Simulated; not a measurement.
Theory: DFT PBE, scalar-relativistic, plane waves, PAW. Settings: cutoff 420 eV, Γ-centred meshes spaced at most about 0.3 Å⁻¹, and about 0.25 Å⁻¹ or finer for metals (2π included), Gaussian smearing. Spin is collinear in cells that carry moments; the others ran without spin or lost their moments.

Temperature and zero-point effects are left out.

Two relaxed structures of TiInS₃:

A. (parallel moments up to 0.8 μB)

Space group P4mm (No. 99). a = 4.375 Å, b = 4.375 Å, c = 6.350 Å, α = 90.00°, β = 90.00°, γ = 90.00°
```csv
atom,site,symmetry,x,y,z
Ti,1a,4mm,0.0000,0.0000,0.1697
In,1b,4mm,0.5000,0.5000,0.5788
S,1b,4mm,0.5000,0.5000,0.9567
S,2c,2mm.,0.5000,0.0000,0.3596
```

B. (no moments)

Space group Pm-3m (No. 221). a = 4.777 Å, b = 4.777 Å, c = 4.777 Å, α = 90.00°, β = 90.00°, γ = 90.00°
| atom | site | symmetry | x | y | z |
| --- | --- | --- | --- | --- | --- |
| Ti | 1b | m-3m | 0.5000 | 0.5000 | 0.5000 |
| In | 1a | m-3m | 0.0000 | 0.0000 | 0.0000 |
| S | 3c | 4/mm.m | 0.5000 | 0.0000 | 0.5000 |

Problem. Which would you expect to be lower, and how large is the difference?

Solution. B is lower, by 165 meV/atom. A has space group P4mm (No. 99), 24.3 Å³/atom and no gap on its mesh; B has the cubic perovskite type, space group Pm-3m (No. 221), 21.8 Å³/atom and no gap. Counting S atoms around In and Ti (those within 1.25 times the shortest such distance or 1.15 times the sum of covalent radii, 1.27 where that leaves under three; the shortest distance is added where it exceeds 1.18 times the sum of covalent radii), A has Ti 4, In 5 and B has Ti 6, In 12 from 3.4 Å. Their magnetic states differ too. Both come from invented guesses.

No dispersion correction is applied, so the spacing and binding between layers, chains or molecules are poorly described (P4mm), and this can change margins and order among such cells. In Pm-3m an odd number of electrons in the primitive cell allows no gap without spin; a larger cell or a magnetic state could open one. Another magnetic order may lie lower. Cells relaxed within their symmetry can be saddle points.
